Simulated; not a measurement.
Na: from a trial structure to a relaxed crystal

These are results of DFT PBE, scalar-relativistic, plane waves, PAW, not measurements. Cutoff 420 eV, Γ-centred k mesh, Gaussian smearing, no spin polarisation in the final step.

The start is a random cell of Na without symmetry, drawn with lower limits on the distances.

```
Na
1.0
     6.63233    0.00000    0.00000
    -1.81471    6.43953    0.00000
     1.81361    3.45541    5.28523
Na
6
Direct
  0.45912 0.00545 0.64556
  0.41511 0.04141 0.22073
  0.14851 0.36815 0.01581
  0.87723 0.42854 0.39387
  0.08224 0.91274 0.06943
  0.81640 0.47663 0.00166
```

Cell and atoms relax at zero pressure; the relaxation can't lower the symmetry of the start. After a coarse first stage the cell is made exact in the group found at 0.06 Å.

Problem. Which crystal results?

Solution. It ends in C2/m (No. 12). Conventional cell: a = 6.454 Å, b = 3.761 Å, c = 6.122 Å, β = 90.6°. Na is coordinated by 12 Na at 3.73–3.77 Å.

```
Na
1.0
     3.22676   -1.88039    0.00000
     3.22676    1.88039    0.00000
    -0.06651    0.00000    6.12206
Na
2
Direct
  0.66821 0.66821 0.25004
  0.33179 0.33179 0.74996
```

Problem. What are its volume, density and gap?

Solution. The volume per atom is 37.15 Å³. The density is 1.03 g/cm³ and the gap on the 18×18×10 mesh is 0 eV (a metal).

The final run used a 18×18×10 mesh on its 2-atom cell and 0.10 eV smearing. A structure relaxed within its symmetry needn't be a true minimum.

Time and hardware: of two timed runs behind this (PBE cell relaxation; inputs of 2 to 6 atoms), the shorter took 1.8 min of wall time and the longer 2.4 min, on 4 threads (processor not recorded). The program was a development build.
